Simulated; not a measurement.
**Energy ranking of Cd4O3 structures**

The calculation used DFT PBE, scalar-relativistic, plane waves, PAW. All cells share a 420 eV cutoff and Γ-centred k meshes spaced at most about 0.3 Å⁻¹ (about 0.25 or finer for metals, 2π included). No spin polarisation.

Formation energies are uncorrected and refer to the elements' standard structures at the same level (O₂ as a molecule).

These are static total energies at zero pressure. The comparison covers the computed candidates alone. For metals, differences of a few meV/atom aren't resolved. Kohn–Sham gaps at this level usually fall short of measured ones.

Invented guesses were relaxed alike, and ends that match in structure were merged. ΔE counts from the first row. Coordination counts O atoms around Cd (those within 1.25 times the shortest such distance or 1.15 times the sum of covalent radii, 1.27 where that leaves under three; the shortest distance is added where it exceeds 1.18 times the sum of covalent radii; a slash parts the counts of unlike sites). The ends were matched against large subsets of the Crystallography Open Database and the Materials Project, so a missing match doesn't prove that a structure is unreported.

| # | reached from | type and space group | atoms | Å³/atom | coordination | ΔE (meV/atom) | gap on mesh (eV) | in databases |
| --- | --- | --- | --- | --- | --- | --- | --- | --- |
| 1 | a cell proposed by chemical analogy | R-3m (No. 166) | 7 | 15.0 | Cd 3/6 | 0 | 0.00 | no match |
| 2 | Si3As4 type (P-43m) | P-43m (No. 215) | 7 | 17.1 | Cd 3 | 5 | 0.42 | no match |
| 3 | a cell proposed by chemical analogy | P4/mmm (No. 123) | 7 | 15.8 | Cd 2 from 2.7 Å/5/6 | 56 | 0.00 | no match |
| 4 | Nb3S4 type (P-3m1) | P-3m1 (No. 164) | 7 | 15.0 | Cd 3/6 | 68 | 0.00 | no match |
| 5 | random cell | Pm-3m (No. 221) | 7 | 15.6 | Cd 4/6 | 119 | 0.00 | no match |
| 6 | Hf4N3 type (I4/mmm) | I4/mmm (No. 139) | 7 | 15.3 | Cd 4/5 | 120 | 0.00 | no match |

The first two are tied within the noise. The first: Space group R-3m (No. 166), trigonal, a = 3.364 Å, c = 32.243 Å. Cd on its first site has 3 O at 2.39 Å; Cd on its second site is surrounded by 6 O at 2.38–2.40 Å; O on a site of symmetry 3m is surrounded by 6 Cd at 2.39–2.40 Å; around O on a site of symmetry -3m lie 6 Cd at 2.38 Å. Its energy over the elements is −0.82 eV/atom. Whether it is stable depends on the other phases of the system, which aren't compared here. An observed structure of this formula, if there is one, may be missing.

```xyz
7
Lattice="1.6821 0.9712 10.7476 -1.6821 0.9712 10.7476 0.0000 -1.9424 10.7476" Properties=species:S:1:pos:R:3 pbc="T T T"
Cd    0.0000    0.0000   28.0681
Cd    0.0000    0.0000   12.1228
Cd    0.0000    0.0000   20.1199
Cd    0.0000    0.0000    4.1747
O     0.0000    0.0000    7.9664
O     0.0000    0.0000    0.0000
O     0.0000    0.0000   24.2763
```

The second: Space group P-43m (No. 215), cubic, a = 4.926 Å. Around Cd lie 3 O at 2.22 Å; O is surrounded by 4 Cd at 2.22 Å. Counting O atoms around Cd, the first has Cd 3/6 and the second has Cd 3. Cells relaxed within their symmetry can be saddle points.

```xyz
7
Lattice="4.9257 0.0000 0.0000 0.0000 4.9257 0.0000 0.0000 0.0000 4.9257" Properties=species:S:1:pos:R:3 pbc="T T T"
Cd    3.5622    1.3635    1.3635
Cd    1.3635    3.5622    1.3635
Cd    1.3635    1.3635    3.5622
Cd    3.5622    3.5622    3.5622
O     0.0000    0.0000    2.4628
O     2.4628    0.0000    0.0000
O     0.0000    2.4628    0.0000
```
